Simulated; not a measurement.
## What a trial cell of Ti₃TeP₄ relaxes into

The calculation used DFT PBE, scalar-relativistic, plane waves, PAW. Cutoff 420 eV, Γ-centred k mesh, Gaussian smearing, no spin polarisation in the final step.

This is the end of a relaxation of cell and atoms.

```xyz
8
Lattice="-3.1860 3.1860 3.1860 3.1860 -3.1860 3.1860 3.1860 3.1860 -3.1860" Properties=species:S:1:pos:R:3 pbc="T T T"
Ti    3.1860    0.0000    0.0000
Ti    0.0000    3.1860    0.0000
Ti    0.0000    0.0000    3.1860
Te    0.0000    0.0000    0.0000
P     1.5930    1.5930    1.5930
P    -1.5930    1.5930    1.5930
P     1.5930    1.5930   -1.5930
P     1.5930   -1.5930    1.5930
```

Energies over the elements count from the elements' standard structures at the same level, with no empirical corrections.

What space group does it have?

Im-3m (No. 229). Conventional cell: a = 6.372 Å. Ti is coordinated by 8 P at 2.76 Å, 2 Te at 3.19 Å and 4 Ti at 3.19 Å; Te has 8 P at 2.76 Å and 6 Ti at 3.19 Å; P is coordinated by 2 Te at 2.76 Å, 6 Ti at 2.76 Å and 6 P at 3.19 Å.

What is its formation energy per atom?

-0.19 eV/atom.

Is it a metal?

Yes, bands cross the Fermi level on the 8×8×8 mesh.

The final run used a 8×8×8 mesh on its 8-atom cell and 0.10 eV smearing. The k mesh leaves about 4 meV/atom of noise in metals. Spin–orbit coupling is left out. The cell came from a trial start, so Ti₃TeP₄ may not exist in this structure.

Cost: 3 runs of about 1.2 core-minutes in all, on Arm Neoverse V2 (shared hosts).